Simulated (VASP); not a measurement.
# Ta2C in VASP: notebook

One slab, Ta2C, is run at these levels: PBE+D3(BJ); tasks: single point.

Everything below comes from runs of VASP 6.6.1. Logs are shortened: lines on timing, memory, paths and dates and some standing lists are left out, and cuts for length are marked.

## (1) The structure

The cell holds a slab with vacuum, 3 atoms: a = 3.067 Å, b = 3.067 Å, c = 30.000 Å, α = 90.00°, β = 90.00°, γ = 120.00°.

The cell was built by a generator and needn't be a form met in nature.

## (2) Single point, PBE+D3(BJ)

The input, INCAR:

```
SYSTEM = Ta2C
  PREC = Accurate
  ENCUT = 520
  EDIFF = 1E-6
  ISMEAR = 0
  SIGMA = 0.1
  LREAL = .FALSE.
  LASPH = .TRUE.
  NELM = 100
  ALGO = Fast
  ISIF = 2
  LWAVE = .FALSE.
  LCHARG = .FALSE.
  LDIPOL = .TRUE.
  IDIPOL = 3
  DIPOL = 0.5 0.5 0.500
  GGA = PE
  IVDW = 12
  NBANDS = 20
```

The input, KPOINTS:

```
regular mesh
0
G
  15 15 1
  0 0 0
```

The input, POSCAR:

```
Ta2C
1.0
    3.0668073229      0.0000000000      0.0000000000
   -1.5334036614      2.6559330501      0.0000000000
    0.0000000000      0.0000000000     30.0000000000
Ta C
2 1
Direct
    0.3333333333      0.6666666667      0.5405977401
    0.6666666667      0.3333333333      0.4594022599
    0.0000000000      0.0000000000      0.5000000000
```

Potentials or basis: VASP PAW PBE potentials, release 64 (Ta_pv, C).

Command:

```console
cat potpaw_PBE.64/Ta_pv/POTCAR potpaw_PBE.64/C/POTCAR > POTCAR
mpirun -np 1 vasp_std > vasp.out
```

OUTCAR:

```text
SYSTEM = Ta2C
   PREC = Accurate
   ENCUT = 520
   EDIFF = 1E-6
   ISMEAR = 0
   LREAL = .FALSE.
   LASPH = .TRUE.
   NELM = 100
   ISIF = 2
   GGA = PE
   IVDW = 12
 IVDW          = 12

 ion  position               nearest neighbor table
   1  0.333  0.667  0.541-   3 2.15   3 2.15   3 2.15   2 3.01   2 3.01   2 3.01
   2  0.667  0.333  0.459-   3 2.15   3 2.15   3 2.15   1 3.01   1 3.01   1 3.01
   3  0.000  0.000  0.500-   1 2.15   2 2.15   1 2.15   2 2.15   2 2.15   1 2.15

  LATTYP: Found a hexagonal cell.
 ALAT       =     3.0668073229
 C/A-ratio  =     9.7821600255

  Lattice vectors:

 A1 = (   3.0668073229,   0.0000000000,   0.0000000000)
 A2 = (  -1.5334036614,   2.6559330501,   0.0000000000)
 A3 = (   0.0000000000,   0.0000000000,  30.0000000000)

Analysis of symmetry for initial positions (statically):
=====================================================================
 Subroutine PRICEL returns:
 Original cell was already a primitive cell.

 Routine SETGRP: Setting up the symmetry group for a
 hexagonal supercell.

 Subroutine GETGRP returns: Found 12 space group operations
 (whereof 12 operations were pure point group operations)
 out of a pool of 24 trial point group operations.

The static configuration has the point symmetry D_3d.

Analysis of symmetry for dynamics (positions and initial velocities):
=====================================================================
 Subroutine PRICEL returns:
 Original cell was already a primitive cell.

 Routine SETGRP: Setting up the symmetry group for a
 hexagonal supercell.

 Subroutine GETGRP returns: Found 12 space group operations
 (whereof 12 operations were pure point group operations)
 out of a pool of 24 trial point group operations.

The dynamic configuration has the point symmetry D_3d.

 Subroutine INISYM returns: Found 12 space group operations
 (whereof 12 operations are pure point group operations),
 and found     1 'primitive' translations

----------------------------------------------------------------------------------------

                                     Primitive cell

  volume of cell :     244.3570

  direct lattice vectors                    reciprocal lattice vectors
     3.066807323  0.000000000  0.000000000     0.326072001  0.188257757  0.000000000
    -1.533403661  2.655933050  0.000000000     0.000000000  0.376515515  0.000000000
[... 94 lines left out ...]
   ISYM   =      2    0-nonsym 1-usesym 2-fastsym
   POTIM  = 0.5000    time-step for ionic-motion
   TEBEG  =    0.0;   TEEND  =   0.0 temperature during run
   PSTRESS=    0.0 pullay stress
   NELECT =      26.0000    total number of electrons
   NUPDOWN=      -1.0000    fix difference up-down
   EMIN   =  10.00;   EMAX   =-10.00  energy-range for DOS
   EFERMI =   0.00;   METHOD = LEGACY
   ISMEAR =     0;   SIGMA  =   0.10  broadening in eV -4-tet -1-fermi 0-gaus
   EFERMI_NEDOS =   21; number of points for ismear=-14 and -15
   IALGO  =     68    algorithm
   IMIX   =      4    mixing-type and parameters
     AMIX     =   0.40;   BMIX     =  1.00
     AMIX_MAG =   1.60;   BMIX_MAG =  1.00
  volume/ion in A,a.u.               =      81.45       549.67
  Fermi-wavevector in a.u.,A,eV,Ry     =   0.775755  1.465964  8.187919  0.601795
  Thomas-Fermi vector in A             =   1.878089
   LORBIT       =      0    0 simple, 1 ext, 2 COOP (PROOUT), +10 PAW based schemes
   GGA     = PE    functional components
   LHFCALC =     F    Hartree Fock is set to
   AEXX    =    0.0000 exact exchange contribution
   IVDW    =    12    specifies the selected vdW correction
   LEPSILON=     F    determine dielectric tensor
   LRPA    =     F    only Hartree local field effects (RPA)
 non-spin polarized calculation
 RMM-DIIS sequential band-by-band and
 Gauss-broadening in eV      SIGMA  =   0.10
  energy-cutoff  :      520.00
  volume of cell :      244.36
 maximum number of plane-waves:      6604
 NGX is ok and might be reduce to    24
   NGX = 11   NGY = 11   NGZ =111

 dipolmoment           0.000000      0.000000      0.000000 electrons x Angstroem

 number of electron      26.0000002 magnetization

 dipolmoment           0.000000      0.000000     -0.000000 electrons x Angstroem

 Free energy of the ion-electron system (eV)
  ---------------------------------------------------
  ext. energy  EPLUGINS =         0.00000000
  ---------------------------------------------------
  free energy    TOTEN  =       -31.79896690 eV

  energy without entropy =      -31.78914310  energy(sigma->0) =      -31.79405500

 E-fermi :  -2.7535     XC(G=0):  -2.8177

 val. band max:       -2.7770110439   @ k =   0.0000   0.0000   0.0000
 cond. band min:      -2.7313950787   @ k =   0.2000   0.2000   0.0000
 fundamental gap:      0.0456159653
 Fermi energy:        -2.7535149738

 k-point     1 :       0.0000    0.0000    0.0000
  band No.  band energies     occupation
      1     -37.9885      2.00000
      2     -37.4321      2.00000
      3     -37.1040      2.00000
      4     -37.1040      2.00000
      5     -37.0423      2.00000
      6     -37.0423      2.00000
[... 541 lines left out ...]
     19       3.2033      0.00000
     20       4.0763      0.00000

 [... further k-points ...]

------------------------ aborting loop because EDIFF is reached ----------------------------------------

 vacuum level on the upper side and lower side of the slab       (xc-potential included)        -0.006        -0.006

 Edisp (eV)   -0.85956

 E8    (eV) :    -0.4421

  FORCE on cell =-STRESS in cart. coord.  units (eV):
  Direction    XX          YY          ZZ          XY          YZ          ZX
  --------------------------------------------------------------------------------------
  -------------------------------------------------------------------------------------
  Total       0.10729     0.10729     0.08671     0.00000     0.00000    -0.00000
  in kB       0.70344     0.70344     0.56851     0.00000     0.00000    -0.00000
  external pressure =        0.66 kB  Pullay stress =        0.00 kB

 VOLUME and BASIS-vectors are now :
 -----------------------------------------------------------------------------
  energy-cutoff  :      520.00
  volume of cell :      244.36
      direct lattice vectors                 reciprocal lattice vectors
     3.066807323  0.000000000  0.000000000     0.326072001  0.188257757  0.000000000
    -1.533403661  2.655933050  0.000000000     0.000000000  0.376515515  0.000000000
     0.000000000  0.000000000 30.000000000     0.000000000  0.000000000  0.033333333

 POSITION                                       TOTAL-FORCE (eV/Angst)
 -----------------------------------------------------------------------------------
     -0.00000      1.77062     16.21793        -0.000000     -0.000000      0.042053
      1.53340      0.88531     13.78207         0.000000      0.000000     -0.042053
      0.00000      0.00000     15.00000         0.000000      0.000000     -0.000000
 -----------------------------------------------------------------------------------
    total drift:                                0.000000     -0.000000     -0.000000

  FREE ENERGIE OF THE ION-ELECTRON SYSTEM (eV)
  ---------------------------------------------------
  free  energy   TOTEN  =       -32.6585311741 eV

  energy  without entropy=      -32.6487073726  energy(sigma->0) =      -32.65361927

 vacuum level on the upper side and lower side of the slab         2.019         2.019
```

stdout:

```text
POSCAR found type information on POSCAR TaC
 POSCAR found :  2 types and       3 ions
 scaLAPACK will be used
 LDA part: xc-table for (Slater+PW92), standard interpolation
 POSCAR, INCAR and KPOINTS ok, starting setup
 FFT: planning ... GRIDC
 FFT: planning ... GRID_SOFT
 FFT: planning ... GRID
 WAVECAR not read
 entering main loop
```

It took 2.6 min on 1 thread of AMD EPYC 9R45 (Zen 5), shared host; peak memory 0.39 GiB.

Results:

```yaml
Free_energy: -32.6585 eV
Largest_force: 0.042 eV/Å
Band_gap_on_the_k_mesh: none (metal or under the smearing width)
Dispersion_energy_per_atom: -0.287 eV
```

Forces in eV/Å, atoms in the order of the input:
```
Ta   0.000  0.000  0.042
Ta   0.000  0.000 -0.042
C    0.000  0.000  0.000
```

## (3) Single point, PBE+D3(BJ)

The input, INCAR:

```
SYSTEM = Ta2C
PREC     = Accurate       ! precision mode
ENCUT    = 520            ! plane-wave cutoff, eV
EDIFF    = 1E-6           ! SCF threshold, eV
ISMEAR   = 0              ! smearing method
SIGMA    = 0.1            ! smearing width, eV
LREAL    = .False.        ! projectors in reciprocal space
LASPH    = .True.         ! aspherical terms in the spheres
NELM     = 100            ! most SCF steps
ALGO     = Fast           ! electronic algorithm
ISIF     = 2              ! what is computed and relaxed
LWAVE    = .False.        ! write WAVECAR
LCHARG   = .False.        ! write CHGCAR
LDIPOL   = .True.       
IDIPOL   = 3            
DIPOL    = 0.5 0.5 0.500
GGA      = PE             ! functional
IVDW     = 12             ! dispersion correction
NBANDS   = 20             ! bands
```

The input, KPOINTS:

```
regular mesh
0
Gamma
  15 15 1
  0 0 0
```

The input, POSCAR:

```
Ta2C
1.0
    3.0664736635      0.0000000000      0.0000000000
   -1.5332368317      2.6556440926      0.0000000000
    0.0000000000      0.0000000000     30.0000000000
Ta C
2 1
Direct
    0.3333333333      0.6666666667      0.5406156961
    0.6666666667      0.3333333333      0.4593843039
    0.0000000000      0.0000000000      0.5000000000
```

Potentials or basis: VASP PAW PBE potentials, release 64 (Ta_pv, C).

Command:

```console
cat potpaw_PBE.64/Ta_pv/POTCAR potpaw_PBE.64/C/POTCAR > POTCAR
mpirun -np 1 vasp_std > vasp.out
```

It took 2.6 min on 1 thread of AMD EPYC 9R45 (Zen 5), shared host; peak memory 0.38 GiB.

Results (log left out):

- Free energy: -32.6585 eV
- Largest force: 0.030 eV/Å
- Band gap on the k mesh: none (metal or under the smearing width)
- Dispersion energy per atom: -0.287 eV

Forces on the atoms (eV/Å):
```
Ta   0.000  0.000  0.030
Ta   0.000  0.000 -0.030
C    0.000  0.000  0.000
```

Levels at points of the mesh, in eV from the Fermi level:
```csv
k point,band 9,band 10,band 11,band 12,band 13,band 14,band 15,band 16,band 17,band 18
"(0.00, 0.00, 0.00)",-4.16,-4.16,-1.83,-0.80,-0.59,-0.02,-0.02,1.84,1.84,2.94
```

Spin-orbit coupling is left out, which matters for the levels of Ta.

## (4) Single point, PBE+D3(BJ) (strain along x +0.050, atoms relaxed)

The input, INCAR:

```
SYSTEM = Ta2C
ALGO     = Fast           ! electronic algorithm
DIPOL    = 0.5 0.5 0.500
EDIFF    = 1E-7           ! SCF threshold, eV
ENCUT    = 520            ! plane-wave cutoff, eV
GGA      = PE             ! functional
IDIPOL   = 3            
ISIF     = 2              ! what is computed and relaxed
ISMEAR   = 0              ! smearing method
IVDW     = 12             ! dispersion correction
LASPH    = .TRUE.         ! aspherical terms in the spheres
LCHARG   = .FALSE.        ! write CHGCAR
LDIPOL   = .TRUE.       
LREAL    = .FALSE.        ! projectors in reciprocal space
LWAVE    = .FALSE.        ! write WAVECAR
NBANDS   = 20             ! bands
NELM     = 100            ! most SCF steps
PREC     = Accurate       ! precision mode
SIGMA    = 0.1            ! smearing width, eV
```

The input, KPOINTS:

```
k-points
0
G
  15 15 1
  0 0 0
```

The input, POSCAR:

```
Ta2C
1.0
    3.2201476890      0.0000000000      0.0000000000
   -1.6100738445      2.6559330501      0.0000000000
    0.0000000000      0.0000000000     30.0000000000
Ta C
2 1
Direct
    0.3375559246      0.6751118493      0.5396979332
    0.6624440754      0.3248881507      0.4603020668
    0.0000000000      0.0000000000      0.5000000000
```

Potentials or basis: VASP PAW PBE potentials, release 64 (Ta_pv, C).

Command:

```console
cat potpaw_PBE.64/Ta_pv/POTCAR potpaw_PBE.64/C/POTCAR > POTCAR
mpirun -np 1 vasp_std > vasp.out
```

OUTCAR:

```text
SYSTEM = Ta2C
   EDIFF = 1E-7
   ENCUT = 520
   GGA = PE
   ISIF = 2
   ISMEAR = 0
   IVDW = 12
   LASPH = .TRUE.
   LREAL = .FALSE.
   NELM = 100
   PREC = Accurate
 IVDW          = 12

 ion  position               nearest neighbor table
   1  0.338  0.675  0.540-   3 2.15   3 2.18   3 2.18   2 2.94   2 3.02   2 3.02
   2  0.662  0.325  0.460-   3 2.15   3 2.18   3 2.18   1 2.94   1 3.02   1 3.02
   3  0.000  0.000  0.500-   1 2.15   2 2.15   2 2.18   1 2.18   2 2.18   1 2.18

  Warning from LATTYP: Monoclinic adjustment (A1->A3, A2->A1, A3->A2)!
  LATTYP: Found a base centered orthorhombic cell.
[... 761 lines left out ...]
  --------------------------------------------------------------------------------------
  -------------------------------------------------------------------------------------
  Total      -4.69554    -2.10594     0.06843     0.00000     0.00839     0.00000
  in kB     -29.32121   -13.15053     0.42734     0.00000     0.05241     0.00000
  external pressure =      -14.01 kB  Pullay stress =        0.00 kB

 VOLUME and BASIS-vectors are now :
 -----------------------------------------------------------------------------
  energy-cutoff  :      520.00
  volume of cell :      256.57
      direct lattice vectors                 reciprocal lattice vectors
     3.220147689  0.000000000  0.000000000     0.310544763  0.188257757  0.000000000
    -1.610073845  2.655933050  0.000000000     0.000000000  0.376515515  0.000000000
     0.000000000  0.000000000 30.000000000     0.000000000  0.000000000  0.033333333

 POSITION                                       TOTAL-FORCE (eV/Angst)
 -----------------------------------------------------------------------------------
     -0.00000      1.79305     16.19094         0.000000      0.003453      0.035053
      1.61007      0.86288     13.80906         0.000000     -0.003453     -0.035053
      0.00000      0.00000     15.00000         0.000000      0.000000      0.000000
 -----------------------------------------------------------------------------------
    total drift:                               -0.000000      0.000000      0.000000

  FREE ENERGIE OF THE ION-ELECTRON SYSTEM (eV)
  ---------------------------------------------------
  free  energy   TOTEN  =       -32.5434644834 eV

  energy  without entropy=      -32.5310141458  energy(sigma->0) =      -32.53723931

 vacuum level on the upper side and lower side of the slab         1.926         1.926
```

OSZICAR:

```text
N       E                     dE             d eps       ncg     rms          rms(c)
DAV:   1     0.154416747537E+03    0.15442E+03   -0.13219E+04  3272   0.986E+02
DAV:   2    -0.240602823356E+02   -0.17848E+03   -0.17519E+03  3600   0.232E+02
DAV:   3    -0.367266486192E+02   -0.12666E+02   -0.12446E+02  3584   0.557E+01
[... 17 lines left out ...]
RMM:  21    -0.317243997147E+02   -0.29453E-05   -0.90891E-08  2412   0.112E-03    0.278E-04
RMM:  22    -0.317244020497E+02   -0.23350E-05   -0.90215E-08  2167   0.903E-04    0.170E-04
RMM:  23    -0.317244032789E+02   -0.12293E-05   -0.32714E-08  1682   0.592E-04    0.160E-04
RMM:  24    -0.317244034688E+02   -0.18987E-06   -0.80481E-09  1237   0.409E-04    0.778E-05
RMM:  25    -0.317244035589E+02   -0.90090E-07   -0.56651E-09  1269   0.435E-04
   1 F= -.32543464E+02 E0= -.32537239E+02  d E =-.124503E-01
```

stdout:

```text
POSCAR found type information on POSCAR TaC
 POSCAR found :  2 types and       3 ions
 scaLAPACK will be used
 LDA part: xc-table for (Slater+PW92), standard interpolation
 POSCAR, INCAR and KPOINTS ok, starting setup
 FFT: planning ... GRIDC
 FFT: planning ... GRID_SOFT
 FFT: planning ... GRID
 WAVECAR not read
 entering main loop
```

Wall time 6 min (1 thread of AMD EPYC 9R45 (Zen 5), shared host); peak memory 0.53 GiB.

Results:

```
Free energy                : -32.5435 eV
Largest force              : 0.035 eV/Å
Band gap on the k mesh     : none (metal or under the smearing width)
Dispersion energy per atom : -0.273 eV
```

Forces on the atoms (eV/Å):
```
Ta   0.000  0.003  0.035
Ta   0.000 -0.003 -0.035
C    0.000  0.000  0.000
```

Levels at points of the mesh, in eV from the Fermi level:
```
           k point  band 10  band 11  band 12  band 13  band 14  band 15  band 16  band 17
(0.00, 0.00, 0.00)    -3.95    -1.45    -0.69    -0.45    -0.39     0.31     1.69     1.85
```

## (5) The runs side by side

```tsv
cell	further INCAR settings	gap on the mesh (eV)	largest force (eV/Å)
P-3m1, 81.45 Å³/atom	ALGO = Fast; EDIFF = 1e-06; NBANDS = 20	none	0.04
P-3m1, 81.43 Å³/atom	ALGO = Fast; EDIFF = 1e-06; NBANDS = 20	none	0.03
strain along x +0.050, atoms relaxed	ALGO = Fast; EDIFF = 1e-07; NBANDS = 20	none	0.04
```

Alike in all rows: task single point; level PBE+D3(BJ); potentials or basis VASP PAW PBE potentials, release 64 (Ta_pv, C); no spin polarisation; k mesh 15 × 15 × 1; cutoff (eV) 520; smearing gaussian 0.1 eV.

Absolute energies hang on the potentials; compare differences alone.
